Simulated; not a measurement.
Method: DFT PBE, scalar-relativistic, plane waves, PAW. All cells share a 420 eV cutoff and Γ-centred k meshes spaced at most about 0.3 Å⁻¹ (about 0.25 or finer for metals, 2π included). No spin polarisation.

Temperature and zero-point effects are left out.

Problem. Order these relaxed structures of BeZn2Te3 by energy, lowest first, with the energy over the lowest of them.
A. Space group P4mm (No. 99), tetragonal, a = 4.670 Å, c = 7.958 Å. Be is surrounded by 1 Zn at 2.28 Å and 4 Te at 2.61 Å; Zn on its first site has 1 Te at 2.50 Å and 4 Te at 2.88 Å; Zn on its second site has 1 Be at 2.28 Å; Te on a site of symmetry 2mm has 2 Be at 2.61 Å, 2 Zn at 2.88 Å and 4 Te at 3.30 Å; 1 more site not described.
B. Space group P-62m (No. 189), hexagonal, a = 6.299 Å, c = 6.804 Å. Be is surrounded by 2 Zn at 2.21 Å and 3 Te at 2.33 Å; Zn has 1 Be at 2.21 Å, 1 Zn at 2.37 Å and 3 Te at 3.22 Å; around Te lies 1 Be at 2.33 Å.

Solution. A (0 meV/atom), B (13 meV/atom). Counting Te atoms around Be and Zn (those within 1.25 times the shortest such distance or 1.15 times the sum of covalent radii; a plus sign parts nearer from farther groups; the shortest distance is added where it is long for a bond; a slash parts the counts of unlike sites): A has Be 4, Zn 1+4/4+4 from 3.4 Å; B has Be 3, Zn 3 from 3.2 Å. Both come from invented guesses. The lowest form computed isn't among them: it has Be and Zn ordered on zinc blende sites, space group P3m1 (No. 156), 27.2 Å³/atom and lies 0.63 eV/atom below the best shown. Even the lowest of the cells shown lies +0.23 eV/atom against the elements.

For metals, differences of a few meV/atom aren't resolved. Weakly bound directions are ill-defined at this level, which has no dispersion term (P4mm), and this can change margins and order among such cells. Spin–orbit coupling, which can matter for Te, is left out. Cells relaxed within their symmetry can be saddle points. Some structure types and database cells were kept out of the candidates from the start, so a known form may be missing.
